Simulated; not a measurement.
Method: DFT PBE, scalar-relativistic, plane waves, PAW, and for the lanthanide a 4f-in-core norm-conserving potential. All cells share a 690 eV cutoff and Γ-centred k meshes spaced at most about 0.3 Å⁻¹ (about 0.25 or finer for metals, 2π included). No spin polarisation.

These are static total energies at zero pressure.

Two forms of TmSn4Br were relaxed alike.

A.

```
Tm Sn Br
1.0
     0.00000    4.37191    4.37191
     4.37191    0.00000    4.37191
     4.37191    4.37191    0.00000
Tm Sn Br
1 4 1
Direct
  0.25000 0.25000 0.25000
  0.87473 0.87473 0.37580
  0.87473 0.37580 0.87473
  0.37580 0.87473 0.87473
  0.87473 0.87473 0.87473
  0.50000 0.50000 0.50000
```

B.

```
Tm Sn Br
1.0
     6.11068    0.00000    0.00000
    -3.05534    5.29201    0.00000
     0.00000    0.00000    5.36374
Tm Sn Br
1 4 1
Direct
  0.00000 0.00000 0.00000
  0.33333 0.66667 0.00000
  0.67057 0.83528 0.50000
  0.16472 0.83528 0.50000
  0.16472 0.32943 0.50000
  0.66667 0.33333 0.00000
```

Question: Which form is favoured at zero pressure, and by what margin per atom?

Answer: B is lower, by 102 meV/atom. A has space group F-43m (No. 216), 27.9 Å³/atom and no gap on its mesh; B has space group P-6m2 (No. 187), 28.9 Å³/atom and no gap. The shortest distance is 3.08 Å (Sn–Sn) in A and 3.02 Å (Sn–Sn) in B. The lower one is the more open, so pressure narrows the difference. In A, Tm is surrounded by 12 Sn at 3.63 Å and 4 Br at 3.79 Å; Sn has 6 Sn at 3.08–3.10 Å, 3 Br at 3.62 Å and 3 Tm at 3.63 Å; around Br lie 12 Sn at 3.62 Å and 4 Tm at 3.79 Å. In B, Tm is surrounded by 6 Sn at 3.20 Å, 3 Br at 3.53 Å and 3 Sn at 3.53 Å; Sn on a site of symmetry -6m2 is surrounded by 6 Sn at 3.22 Å, 3 Tm at 3.53 Å and 3 Br at 3.53 Å; around Br lie 3 Tm at 3.53 Å and 3 Sn at 3.53 Å; 1 more site not described. Both come from invented guesses.

Cells relaxed within their symmetry can be saddle points.

The lanthanide is trivalent by construction, without f bands, f moments or other valences.
